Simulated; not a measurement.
**SnS2 (fluorite): equation of state and elastic constants**

Aim: the bulk modulus of SnS2 (fluorite) from energies at several volumes around the relaxed one, then the elastic tensor. The cell was built by placing the elements on the sites of a structure type; the runs don't test whether it is the stable form.

Method: DFT PBEsol, scalar-relativistic, plane waves, PAW.

## 1. The structure to begin with

It takes space group Fm-3m (No. 225, cubic). Conventional cell: a = 6.393 Å, b = 6.393 Å, c = 6.393 Å, α = 90.00°, β = 90.00°, γ = 90.00°. Around Sn (site symmetry m-3m) lie 8 S at 2.77 Å. Around S (site symmetry -43m) lie 4 Sn at 2.77 Å.

Structure file:

```cif
data_structure
_symmetry_space_group_name_H-M 'Fm-3m'
_symmetry_Int_Tables_number 225
_cell_length_a 6.3933
_cell_length_b 6.3933
_cell_length_c 6.3933
_cell_angle_alpha 90.000
_cell_angle_beta 90.000
_cell_angle_gamma 90.000
_cell_volume 261.33
loop_
_atom_site_label
_atom_site_type_symbol
_atom_site_symmetry_multiplicity
_atom_site_Wyckoff_symbol
_atom_site_fract_x
_atom_site_fract_y
_atom_site_fract_z
_atom_site_occupancy
Sn1 Sn 4 a 0.00000 0.00000 0.00000 1
S1 S 8 c 0.25000 0.75000 0.75000 1
```

This cell comes from an earlier session at PBEsol: 21.777 Å³/atom at -0.05 GPa, on a 10×10×10 mesh.

Volume factors to run: 0.980, 1.020, 0.960, 1.040.

## 2. Scaling the volume by 0.980

File input.yaml:

```yaml
crystal:
  lattice:
    - [0.0, 3.1752172341, 3.1752172341]
    - [3.1752172341, 0.0, 3.1752172341]
    - [3.1752172341, 3.1752172341, 0.0]
  atoms:
    - { symbol: Sn, position: [0.0, 0.0, 0.0] }
    - { symbol: S, position: [0.25, 0.25, 0.25] }
    - { symbol: S, position: [0.75, 0.75, 0.75] }
basis:
  ecutwfc: 420
  ecutrho_ratio: 4
kpoints:
  mp_grid: { grid: [10, 10, 10] }
hamiltonian:
  xc: pbesol
scf:
  occupations: { method: gaussian, width: 0.05 }
output:
  forces: true
  stress: true
  eigenvalues: true
```

Command:

```sh
$ dft run input.yaml --threads 4 --pin off --max-ram 4096MiB --backend cpu --events-out ev --progress --plain --runs-dir out
```

The runs that follow: Volume × 1.020; Volume × 0.960; Volume × 1.040; The elastic tensor from strained cells.

Before running it: what results should come out? Wanted: V0; B0; B0′; scatter of the fit; C11, C12, C44.

As calculated:

| quantity | value |
| --- | --- |
| V0 | 21.762 Å³/atom |
| B0 | 71 GPa |
| B0′ | 3.9 |
| scatter of the fit | 0.003 meV/atom |
| C11, C12, C44 | 82, 64, -8 GPa |

**Reading.** The fitted minimum lies at 21.76 Å³/atom, and the bulk modulus is 71 GPa. One per cent of compression takes about 0.71 GPa. The tensor has a negative eigenvalue (-8 GPa), so the cell is mechanically unstable at this level. These are values at 0 K without zero-point motion. Spin–orbit coupling is left out, though the cell holds Sn; it can open a gap where p bands cross.

Wall times with 3 atoms in the input, where recorded: PBEsol single point (5 runs), 1.6 to 6.5 s each; PBEsol elastic-constant run, 39 s. They ran on 4 threads (processor not recorded). This isn't a like-for-like benchmark. The program was a development build.
